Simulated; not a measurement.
A trial cell of MgCd3Se4, before relaxation:

```xyz
16
Lattice="8.5500 0.0000 0.0000 -4.2750 7.4045 0.0000 0.0000 0.0000 6.9700" Properties=species:S:1:pos:R:3 pbc="T T T"
Mg    0.0000    4.9363    3.4850
Mg    4.2750    2.4682    0.0000
Cd   -2.1375    6.1704    0.0000
Cd    2.1375    6.1704    0.0000
Cd    0.0000    2.4682    0.0000
Cd    6.4125    1.2341    3.4850
Cd    4.2750    4.9363    3.4850
Cd    2.1375    1.2341    3.4850
Se   -2.1375    6.1704    2.6138
Se    2.1375    6.1704    2.6138
Se    0.0000    2.4682    2.6138
Se    0.0000    4.9363    6.0987
Se    6.4125    1.2341    6.0987
Se    4.2750    4.9363    6.0987
Se    2.1375    1.2341    6.0987
Se    4.2750    2.4682    2.6138
```

All numbers below come from DFT PBE, scalar-relativistic, plane waves, PAW. Cutoff 420 eV, Gaussian smearing, Γ-centred meshes. Cell and atoms relax first on a coarse mesh, the cell is then made exact in the group found at 0.06 to 0.08 Å, and last on a converged mesh; the steps can't lower the symmetry of their start. No spin polarisation.

A guess keeps its type if space group and coordination stay and the shape of the cell changes little (axis ratios within about 15 %, angles within 6°); the volume may change.

Task: Will the relaxed cell still be of the starting type?

Result: It keeps its type. The symmetry stays P6_3mc (No. 186). The volume per atom grows by 5.2 %, from 27.6 to 29.0 Å³. The shortest distance goes from 2.61 Å (Cd–Se and Mg–Se) to 2.60 Å (Mg–Se). The ratio c/a of the conventional cell changes by a factor of 1.00. Counting neighbours within 15 % of an atom's shortest distance, the start has Cd 4, Mg 4, Se 4 and the end Cd 4, Mg 4, Se 4.

Formation energies are uncorrected and refer to the elements' standard structures at the same level.

Task: At what energy does it end?

Result: −0.786 eV/atom. It lies below the elements, which doesn't yet make it stable against other compounds or structures.

The last run used a 6×6×4 mesh (in the run's order of axes) for its 16-atom cell and Gaussian smearing of 0.02 eV. The reference form of Se is held partly by dispersion forces, which this level lacks. A structure relaxed within its symmetry needn't be a true minimum.

Of two of the runs behind this (PBE cell relaxation; inputs of 16 atoms), the shorter needed 93 s of wall time and the longer 15 min, on one thread of Arm Neoverse V1. Launch command: `dft run input.yaml --threads 1 --pin off --max-ram 2560MiB --backend cpu --events-out ev --progress --plain --runs-dir out`. The hosts were shared, and the program was a development build.
